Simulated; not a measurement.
Level of theory: DFT PBE, scalar-relativistic, plane waves, PAW. All cells share a 420 eV cutoff and Γ-centred k meshes spaced at most about 0.3 Å⁻¹ (about 0.25 or finer for metals, 2π included). Spin is collinear in cells that carry moments; the others ran without spin or lost their moments.

Each guess is relaxed in cell and atoms at zero pressure, on a coarse mesh first where it starts far from rest and then on a converged one. The steps can't lower the symmetry of the start, but it can rise. Energies are static (0 K, no zero-point motion).

Two unrelaxed guesses for ZrSc₃F₂:

Guess 1.

```xyz
6
Lattice="5.5489 0.0000 0.0000 -2.7744 4.8055 0.0000 0.0000 0.0000 3.3788" Properties=species:S:1:pos:R:3 pbc="T T T"
Zr    0.0000    0.0000    0.0000
Sc    2.7744    0.0000    1.6894
Sc    1.3872    2.4027    1.6894
Sc   -1.3872    2.4027    1.6894
F     0.0000    3.2037    0.0000
F     2.7745    1.6018    0.0000
```

Guess 2.

```xyz
6
Lattice="3.3629 0.0000 0.0000 0.0000 3.3629 0.0000 0.0000 0.0000 7.3190" Properties=species:S:1:pos:R:3 pbc="T T T"
Zr    1.6814    1.6814    4.5643
Sc    1.6814    0.0000    7.3067
Sc    0.0000    1.6814    7.3067
Sc    0.0000    0.0000    2.7758
F     1.6814    1.6814    1.9510
F     0.0000    0.0000    5.3717
```

Task: Where do they end, and which end is lower?

Result: Guess 2 ends lower, by 194 meV/atom. Guess 1: P6/mmm at 15.0 Å³/atom → P6/mmm at 17.5 Å³/atom; Guess 2: P4mm at 13.8 Å³/atom → P4mm at 17.6 Å³/atom. Counting F atoms around Sc and Zr (those within 1.25 times the shortest such distance or 1.15 times the sum of covalent radii, 1.27 where that leaves under three; a plus sign parts nearer from farther groups; the shortest distance is added where it exceeds 1.18 times the sum of covalent radii; a slash parts the counts of unlike sites), the end of guess 1 has Zr 6+12 from 3.8 Å, Sc 4 and the end of guess 2 has Zr 2, Sc 1/4. End of guess 1. Conventional cell: a = 6.602 Å, c = 2.779 Å. Sc has 4 F at 2.36 Å, 2 Sc at 2.78 Å, 4 Sc at 3.30 Å and 4 Zr at 3.58 Å; Zr is surrounded by 2 Zr at 2.78 Å and 12 Sc at 3.58 Å; around F lie 6 Sc at 2.36 Å and 2 F at 2.78 Å. End of guess 2. Conventional cell: a = 4.521 Å, c = 5.164 Å. Zr is surrounded by 2 F at 2.54–2.62 Å, 8 Sc at 3.15–3.20 Å and 4 Sc at 3.73 Å; Sc on a site of symmetry 2mm is surrounded by 4 F at 2.30–2.33 Å, 2 Zr at 3.15 Å, 6 Sc at 3.20–3.27 Å, 2 Sc at 3.59 Å and 2 Zr at 3.73 Å; F on its first site has 4 Sc at 2.30 Å and 2 Zr at 2.54–2.62 Å; 2 more sites not described.

Ends held by symmetry can be saddle points. Neither end is the lowest form computed: that has space group P4mm (No. 99) and lies 130 meV/atom below the better end. In P4mm an odd number of electrons in the primitive cell allows no gap without spin; a larger cell or a magnetic state could open one. A magnetic state wasn't ruled out in cells without spin, among them P4mm. Another magnetic order may lie lower. Some types were kept out of the candidates beforehand, so the set may lack a known form.
